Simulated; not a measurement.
As, diamond: geometry optimisation

Computed with DFT, PBEsol, plane waves (420 eV) with PAW, scalar-relativistic. The PAW files were generated under PBE, with cores re-solved for the functional.

k-point mesh 9×9×9, Fermi-Dirac smearing 0.1 eV, no spin polarisation. Cell and atoms relax.

Starting structure:

```yaml
crystal:
  lattice:
    - [0.0, 2.912520124, 2.912520124]
    - [2.912520124, 0.0, 2.912520124]
    - [2.912520124, 2.912520124, 0.0]
  atoms:
    - { symbol: As, position: [0.125, 0.125, 0.125] }
    - { symbol: As, position: [0.875, 0.875, 0.875] }
hamiltonian:
  xc: pbesol
  pseudopotentials:
    kind: paw
    paw:
      As: "pseudopotentials/As.paw"
basis:
  ecutwfc: 420
  fft_grid_basis: typed
kpoints:
  mp_grid: { grid: [9, 9, 9], shift: [0, 0, 0] }
magnetization:
  spin_polarized: false
scf:
  occupations: { method: fermi_dirac, width: 0.1 }
relax:
  max_steps: 60
  f_tol: 0.01
  cell: {}
```

What cell does the relaxation end in?

Fd-3m with a = 6.014 Å; 27.19 Å³ per atom against 24.71 at the start (10.1 %).

How much energy does the relaxation gain?

42.1 meV per atom.

Cost: the PBEsol relaxation behind this (2 atoms in its input) took 3.6 s on 2 threads of AMD EPYC 7B13 (Zen 3). The host was shared, and the program was a development build.
